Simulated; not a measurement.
# EuO: equation of state

The task here is to estimate one member of a computed series from the others.

Program: an electronic-structure code. Level of theory: DFT PBE, scalar-relativistic. These are calculated values, not measurements.

1 further run of the same task is left out (set aside as unsound or not needed).

## The system as given

It takes space group F-43m (No. 216, cubic). Conventional cell: a = 5.465 Å, b = 5.465 Å, c = 5.465 Å, α = 90.00°, β = 90.00°, γ = 90.00°. Eu (site symmetry -43m) is surrounded by 4 O at 2.37 Å. O (site symmetry -43m) has 4 Eu at 2.37 Å as nearest neighbours.

Coordinates:

```cif
data_structure
_symmetry_space_group_name_H-M 'P 1'
_symmetry_Int_Tables_number 1
_cell_length_a 3.8645
_cell_length_b 3.8645
_cell_length_c 3.8645
_cell_angle_alpha 60.000
_cell_angle_beta 60.000
_cell_angle_gamma 60.000
_cell_volume 40.81
loop_
_atom_site_label
_atom_site_type_symbol
_atom_site_fract_x
_atom_site_fract_y
_atom_site_fract_z
_atom_site_occupancy
Eu1 Eu 0.00000 0.00000 0.00000 1
O1 O 0.25000 0.25000 0.25000 1
```

The cell was relaxed by PAW from a hypothetical start (zincblende type); it needn't be the stable phase of this composition.

Atoms are numbered in the order of the input: Eu1, O2.

Set-up of the first run:

input.yaml reads:

```yaml
crystal:
  lattice:
    - [0.0, 2.6772859054, 2.6772859054]
    - [2.6772859054, 0.0, 2.6772859054]
    - [2.6772859054, 2.6772859054, 0.0]
  atoms:
    - { symbol: Eu, position: [0.0, 0.0, 0.0], spin: 7.0 }
    - { symbol: O, position: [0.25, 0.25, 0.25] }
magnetization:
  spin_polarized: true
kpoints:
  mp_grid: { grid: [11, 11, 11] }
scf:
  occupations: { method: fermi_dirac, width: 0.08 }
hamiltonian:
  xc: pbe
  pseudopotentials: { kind: all_electron, lapw: { basis_error: 0.0005 } }
output:
  forces: true
  stress: true
  eigenvalues: true
```

Steps of the session up to this table: Volume × 0.9405, LAPW; Volume × 0.9405, PAW; Volume × 0.9405, crystal datasets; Volume × 0.98, LAPW; Volume × 0.98, PAW; Volume × 1.02, LAPW; Volume × 1.02, PAW; Volume × 1.06, LAPW; Volume × 1.06, PAW; Volume × 1.06, crystal datasets.

One table of the session follows, with a row left open; its other results are not shown here.

It belongs to the step «Fits». 

| method | volume (Å³/atom) | moment Eu1 (μB) |
| --- | --- | --- |
| LAPW | 19.190 | ? |
| LAPW | 19.996 | 6.67 |
| LAPW | 20.404 | 6.68 |
| LAPW | 20.813 | 6.69 |
| LAPW | 21.629 | 6.71 |
| PAW | 19.190 | 6.41 |
| PAW | 19.996 | 6.44 |
| PAW | 20.404 | 6.46 |
| PAW | 20.813 | 6.47 |
| PAW | 21.629 | 6.50 |
| crystal datasets | 19.190 | 6.43 |
| crystal datasets | 20.404 | 6.47 |
| crystal datasets | 21.629 | 6.51 |

Q: Estimate the row for LAPW, 19.190 from the others.

The run gave: moment Eu1 (μB): 6.65. In the column «moment Eu1 (μB)» it lies between crystal datasets, 21.629 (6.51) and LAPW, 19.996 (6.67).

Limits of these values: Warnings in the runs' records: gradients without spin orbit, crystal datasets made.

Cost: 13 timed runs behind this (inputs of 2 atoms) needed 18 s to 2.3 min of wall time each (median 55 s), on one thread (processor not recorded). The program was a development build.
